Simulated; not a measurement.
Method: DFT PBE, scalar-relativistic, plane waves, PAW. All cells share a 420 eV cutoff and Γ-centred k meshes spaced at most about 0.3 Å⁻¹ (about 0.25 or finer for metals, 2π included). Collinear spin in cells that started with moments and kept them past the coarse steps, no spin elsewhere.

Temperature and zero-point effects are left out. All come from trial cells, and lower structures may exist.

Question: These unrelaxed guesses for TiBiTe₃ are each relaxed within their symmetry. Order them by the energy at which they end, lowest first.
A.

```
CELL_PARAMETERS angstrom
5.50968 0.00000 0.00000
0.00000 5.50968 0.00000
0.00000 0.00000 11.84586
ATOMIC_POSITIONS crystal
Ti 0.50000 0.50000 0.17234
Ti 0.50000 0.50000 0.82766
Bi 0.00000 0.50000 0.00000
Bi 0.50000 0.00000 0.00000
Te 0.00000 0.00000 0.00000
Te 0.50000 0.50000 0.00000
Te 0.00000 0.00000 0.50000
Te 0.00000 0.00000 0.81634
Te 0.00000 0.00000 0.18366
Te 0.50000 0.50000 0.50000
```

B.

```
CELL_PARAMETERS angstrom
5.30410 0.00000 0.00000
-2.65205 4.59349 0.00000
0.00000 0.00000 6.91629
ATOMIC_POSITIONS crystal
Ti 0.00000 0.00000 0.00000
Bi 0.00000 0.00000 0.50000
Te 0.50000 0.00000 0.50000
Te 0.00000 0.50000 0.50000
Te 0.50000 0.50000 0.50000
```

C.

```
CELL_PARAMETERS angstrom
5.13121 0.00000 0.00000
0.00000 5.13121 0.00000
0.00000 0.00000 5.13121
ATOMIC_POSITIONS crystal
Ti 0.50000 0.50000 0.50000
Bi 0.00000 0.00000 0.00000
Te 0.50000 0.00000 0.00000
Te 0.00000 0.50000 0.00000
Te 0.00000 0.00000 0.50000
```

Answer: A (ends in P4/mmm, 0 meV/atom), B (ends in P6/mmm, 105 meV/atom), C (ends in Pm-3m, cubic perovskite type, 0.36 eV/atom). Even the lowest end lies +0.60 eV/atom against the elements.

Spin–orbit coupling, which can matter for Bi and Te, is left out. A magnetic state wasn't ruled out in cells without spin, among them Pm-3m. The magnetic state reached may not be the lowest. Cells relaxed within their symmetry can be saddle points. Some structure types and database cells were kept out of the candidates from the start, so a known form may be missing.

Time and hardware: 3 of the runs behind this (PBE cell relaxation; inputs of 5 to 10 atoms) took 1.8 to 32 min of wall time each, on one thread of Intel Xeon at 2.5 GHz (Skylake/Cascade Lake). Launch command: `dft run input.yaml --threads 1 --pin off --max-ram 2560MiB --backend cpu --events-out ev --progress --plain --runs-dir out`. The hosts were shared, so the times are rough. The program was a development build.
